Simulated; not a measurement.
## Trial structures of SnBrCl3: starts and ends

The calculation used DFT PBE, scalar-relativistic, plane waves, PAW. Settings: cutoff 420 eV, Γ-centred meshes spaced at most about 0.3 Å⁻¹, and about 0.25 Å⁻¹ or finer for metals (2π included), Gaussian smearing. No spin polarisation in the final relaxations.

Each guess was relaxed in cell and atoms at zero pressure, within the symmetry of its start. These are static total energies at zero pressure. Coordination counts Br or Cl atoms around Sn (for each partner element, those within 1.25 times its shortest distance or 1.15 times the sum of covalent radii, where it is the nearest in units of that sum or under 1.3; the shortest distance is added where it is long for a bond).

| guess | made from | start group | V start (Å³/atom) | end group | V end (Å³/atom) | coordination at the end | gap on mesh (eV) | E over the lowest end (meV/atom) |
| --- | --- | --- | --- | --- | --- | --- | --- | --- |
| 1 | Pr3AlC type | Pm-3m | 34.2 | Pm-3m (cubic perovskite) | 30.7 | Sn 12 from 3.8 Å | 0 | 681 |
| 2 | LaSiPt3 type | P4mm | 29.4 | P4mm | 38.4 | Sn 4 | 1.65 | 0 |
| 3 | Mn3RhN type | Pm-3m | 29.0 | ? | ? | ? | ? | ? |
| 4 | TlClO3 type | R3m | 31.7 | R3m | 39.8 | Sn 3 | 0 | 170 |

Guess 3 as it starts:

```yaml
crystal:
  lattice:
    - [5.25301, 0.00000, 0.00000]
    - [0.00000, 5.25301, 0.00000]
    - [0.00000, 0.00000, 5.25301]
  atoms:
    - { symbol: Sn, position: [0.50000, 0.50000, 0.50000] }
    - { symbol: Br, position: [0.00000, 0.00000, 0.00000] }
    - { symbol: Cl, position: [0.00000, 0.50000, 0.50000] }
    - { symbol: Cl, position: [0.50000, 0.00000, 0.50000] }
    - { symbol: Cl, position: [0.50000, 0.50000, 0.00000] }
```

Problem. Predict the end of this guess and its energy over the lowest end.

Solution. It ends in the cubic perovskite type, space group Pm-3m (No. 221), with a = 5.253 Å, 29.0 Å³/atom and no gap. It lies 139 meV/atom over the lowest end, above guess 2 and below guess 4. Counting Br or Cl atoms around Sn, this end has Sn 6 and the lowest (guess 2) has Sn 4.

```cif
data_structure
_symmetry_space_group_name_H-M 'P 1'
_symmetry_Int_Tables_number 1
_cell_length_a 5.2530
_cell_length_b 5.2530
_cell_length_c 5.2530
_cell_angle_alpha 90.000
_cell_angle_beta 90.000
_cell_angle_gamma 90.000
_cell_volume 144.95
loop_
_atom_site_label
_atom_site_type_symbol
_atom_site_fract_x
_atom_site_fract_y
_atom_site_fract_z
_atom_site_occupancy
Sn1 Sn 0.50000 0.50000 0.50000 1
Br1 Br 0.00000 0.00000 0.00000 1
Cl1 Cl 0.00000 0.50000 0.50000 1
Cl2 Cl 0.50000 0.00000 0.50000 1
Cl3 Cl 0.50000 0.50000 0.00000 1
```

Energies over the elements count from the elements' standard structures at the same level (Cl₂ as a molecule), with no fitted energy shifts. The references include grey tin and crystalline Br.

Problem. Is the lowest end bound against the elements?

Solution. Yes: its formation energy is −0.547 eV/atom. A negative formation energy is needed for stability but isn't enough: competing phases decide.

Weakly bound directions are ill-defined at this level, which has no dispersion term (P4mm, R3m), and this can change margins and order among such cells. Kohn–Sham gaps at this level usually fall short of measured ones. A magnetic state wasn't ruled out in cells without spin, among them Pm-3m at 29.0 Å³/atom, R3m. The reference form of Br is held partly by dispersion forces, which this level lacks. Cells relaxed within their symmetry can be saddle points. A lower structure may well exist outside this small set. Some types were kept out of the candidates beforehand, so the set may lack a known form.

Time and hardware: 4 of the runs behind this (PBE cell relaxation; inputs of 5 atoms) took 14 to 95 s of wall time each, on one thread of Intel Xeon Platinum 8488C (Sapphire Rapids). Launch command: `dft run input.yaml --threads 1 --pin off --max-ram 2560MiB --backend cpu --events-out ev --progress --plain --runs-dir out`. The hosts were shared, so the times are rough. The program was a development build.
